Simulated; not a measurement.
Input deck for the program, then the block of the output on the nuclei.

The cell is a COD entry, relaxed with PBE at fixed cell and then changed (volume scaled by 1.02, ions relaxed).

```yaml
crystal:
  lattice:
    - [5.8202925067, 0.0, 0.0]
    - [0.0, 3.504053652, 0.0]
    - [0.0, 0.0, 6.3004515391]
  atoms:
    - { symbol: Ge, position: [0.8170806302, 0.75, 0.5754224578] }
    - { symbol: Ge, position: [0.1829193698, 0.25, 0.4245775422] }
    - { symbol: Ge, position: [0.6829193698, 0.25, 0.0754224578] }
    - { symbol: Ge, position: [0.3170806302, 0.75, 0.9245775422] }
    - { symbol: Pd, position: [0.993489041, 0.75, 0.1885632401] }
    - { symbol: Pd, position: [0.006510959, 0.25, 0.8114367599] }
    - { symbol: Pd, position: [0.506510959, 0.25, 0.6885632401] }
    - { symbol: Pd, position: [0.493489041, 0.75, 0.3114367599] }
kpoints:
  mp_grid: { grid: [8, 13, 8] }
scf:
  occupations: { method: fermi_dirac, width: 0.05 }
hamiltonian:
  xc: pbe
  pseudopotentials: { kind: paw }
output:
  forces: true
  stress: true
  populations: true
  efg:
    quadrupole_moments_barn: { Ge: -0.196, Pd: 0.66 }
    contact_densities: true
  write_density: true
  write_potential: true
  elf: true
  volumetric_format: npy
relax:
  f_tol: 0.02
  max_steps: 60
```

```sh
dft run input.yaml --threads 1 --pin off --max-ram 3072MiB --backend cpu --events-out ev --progress --plain --runs-dir out
```

The run relaxes the ions first, and the block belongs to the relaxed positions.

Of the output, the block on the nuclei alone is shown; the set-up, the SCF iterations, energies, forces and stress are cut.

```
--- PAW observables at the nuclei: V_zz in 10²¹ V/m², potentials from the cell's mean, atoms counted from 1 ---
  atom   1  Ge V_zz =    -6.147830   η = 0.1734   by run symmetry: allowed   C_q = +29.1362 MHz
            electrostatic potential = -4329.267290 V   contact ρ = 210259.814230 e/Å³
  atom   2  Ge V_zz =    -6.147830   η = 0.1734   by run symmetry: allowed   C_q = +29.1362 MHz
            electrostatic potential = -4329.267290 V   contact ρ = 210259.814230 e/Å³
  atom   3  Ge V_zz =    -6.147830   η = 0.1734   by run symmetry: allowed   C_q = +29.1362 MHz
            electrostatic potential = -4329.267290 V   contact ρ = 210259.814230 e/Å³
  atom   4  Ge V_zz =    -6.147830   η = 0.1734   by run symmetry: allowed   C_q = +29.1362 MHz
            electrostatic potential = -4329.267290 V   contact ρ = 210259.814230 e/Å³
  atom   5  Pd V_zz =    +1.904456   η = 0.6876   by run symmetry: allowed   C_q = +30.3927 MHz
            electrostatic potential = -7251.138454 V   contact ρ = 865651.461663 e/Å³
  atom   6  Pd V_zz =    +1.904456   η = 0.6876   by run symmetry: allowed   C_q = +30.3927 MHz
            electrostatic potential = -7251.138454 V   contact ρ = 865651.461663 e/Å³
  atom   7  Pd V_zz =    +1.904456   η = 0.6876   by run symmetry: allowed   C_q = +30.3927 MHz
            electrostatic potential = -7251.138454 V   contact ρ = 865651.461663 e/Å³
  atom   8  Pd V_zz =    +1.904456   η = 0.6876   by run symmetry: allowed   C_q = +30.3927 MHz
            electrostatic potential = -7251.138454 V   contact ρ = 865651.461663 e/Å³
```

The relaxation (2 steps) took 2.5 min of wall time (2.5 min of CPU time) and 1.5 GiB at its peak, on 1 thread of Intel Xeon Platinum 8488C (Sapphire Rapids) (x86_64; 16 cores open to the job, memory cap 3.0 GiB, no GPU), a shared host with a load of 0.4 a core.

The run finds no gap above 0.1 eV (a metal, or nearly one), so the gradients can move by 10 % or more with the k-mesh. Without spin–orbit coupling (the program notes it for Pd) the gradients can shift by some per cent, and by up to a factor of two, as the program warns. With these PAW files V_zz is typically within 2 to 3 % of all-electron values, but misses above 10 % occur on Pd.
